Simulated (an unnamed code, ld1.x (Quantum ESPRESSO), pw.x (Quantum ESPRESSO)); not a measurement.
**Equation-of-state test of one PAW potential (Pd)**

ld1.x (Quantum ESPRESSO) 7.5 input, shortened:

```
&input
   title='Pd', zed=46., rel=1, dft='PBE', iswitch=3,
   config='[Kr] 4d9 5s1 5p0'
 /
 &inputp
   pseudotype=3, lpaw=.true., tm=.true., lloc=-1, rcloc=2.20,
   nlcc=.true., new_core_ps=.true., rcore=1.20,
   which_augfun='BESSEL', rmatch_augfun=1.35
 /
6
4S  1  0   2.00   0.00  1.80  2.00  0.0
5S  2  0   1.00   0.00  1.80  2.00  0.0
4P  2  1   6.00   0.00  1.60  1.80  0.0
5P  3  1   0.00   0.00  1.60  1.80  0.0
4D  3  2   9.00   0.00  1.95  2.25  0.0
4D  3  2   0.00   0.20  1.95  2.25  0.0
 &test
   configts(1)='4s2 4p6 4d9 5s1 5p0'
 /
```

Crystal test: diamond Pd in pw.x 7.5, no spin, 8³ k-points, Fermi–Dirac smearing 0.01 Ry, cutoffs 60/480 Ry. The reference is all-electron LAPW (unnamed code) with the same functional, mesh and smearing; V0 and B0 come from Birch–Murnaghan fits to the pressures at five volumes. Errors are pseudo minus all-electron; Δ is the rms difference of the E(V) curves that follow from these fits, minima aligned, over ±6 % about the mean V0. Mesh and smearing are coarse, so the numbers serve the comparison and aren't converged zero-temperature values; the lattice is a test structure that the element need not adopt.

All-electron: a0 = 5.812 Å (V0 = 24.55 Å³/atom), B0 = 66.1 GPa.

Question: How far does the potential miss the all-electron equation of state?

Answer: mean pressure error (GPa): +0.88; a0 (Å): 5.837; a0 error (%): +0.42; B0 error (%): -1.8; Δ (meV/atom): 4.5. Atomic configuration tests: test run stopped at test 4 of 7 (negative rho), 2 before it not solved.

```
V (Å³/atom)  P all-electron (GPa)  P pseudo (GPa)
     23.270                  4.07            5.17
     23.883                  1.95            2.91
     24.495                  0.14            0.98
     25.107                 -1.41           -0.60
     25.720                 -2.72           -2.02
```

Question: At the middle volume, how do free energy and pressure move when the wave cutoff is lowered (ecutrho held at 480 Ry)?

Answer:

```tsv
cutoff (Ry)	shift of F (meV/atom)	shift of P (GPa)
27	+488.9	-1.50
36	+95.9	-2.59
48	+9.8	+0.15
```

The run at the middle volume (29 k-points, 10 iterations) took about 46 s on one core of a shared host (Neoverse-V2, 32 threads, 247 GiB, load 30).
